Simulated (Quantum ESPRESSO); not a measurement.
GaF:

```
Ga F
1.0
     0.00000    2.57696    2.57696
     2.57696    0.00000    2.57696
     2.57696    2.57696    0.00000
Ga F
1 1
Direct
  0.25000 0.25000 0.25000
  0.00000 0.00000 0.00000
```

The cell was built by a generator and needn't be a form met in nature.

* Program: Quantum ESPRESSO 7.5
* Task: phonons
* Functional: AM05
* Potentials or basis: GBRV 1.5 PBE
* Cutoff: 762 eV
* Density cutoff: 6095 eV
* k mesh: 4 × 4 × 4, shifted
* Occupations: fermi-dirac, width 0.05 eV
* Spin: no spin polarisation
* Mixing beta: 0.5
* Most SCF iterations: 120
* SCF threshold: 4e-10 Ry

The cell and the atoms were relaxed first, to 21.92 Å³/atom (a = 3.958 Å, b = 3.958 Å, c = 3.958 Å, α = 60.00°, β = 60.00°, γ = 60.00°), and the response was taken there.

The first run showed a gap, so the response started from a second, tighter run with fixed occupations.

Task: How polar is the lattice: what are the Born charges, the two dielectric constants and the LO-TO splitting?

Result: Born charges ±1.51 e; dielectric constants 4.12 (electrons alone) and 40.66 (static); transverse and longitudinal modes at 68 and 215 cm⁻¹.

Caveat: the potentials were made for another functional, which shifts forces and pressure; the volume moved by over 15 % at a fixed basis, so the end points are rough.

The AM05 phonon run behind this took 5 min (wall time) on one thread of Arm Neoverse V2. The host was shared with other jobs.
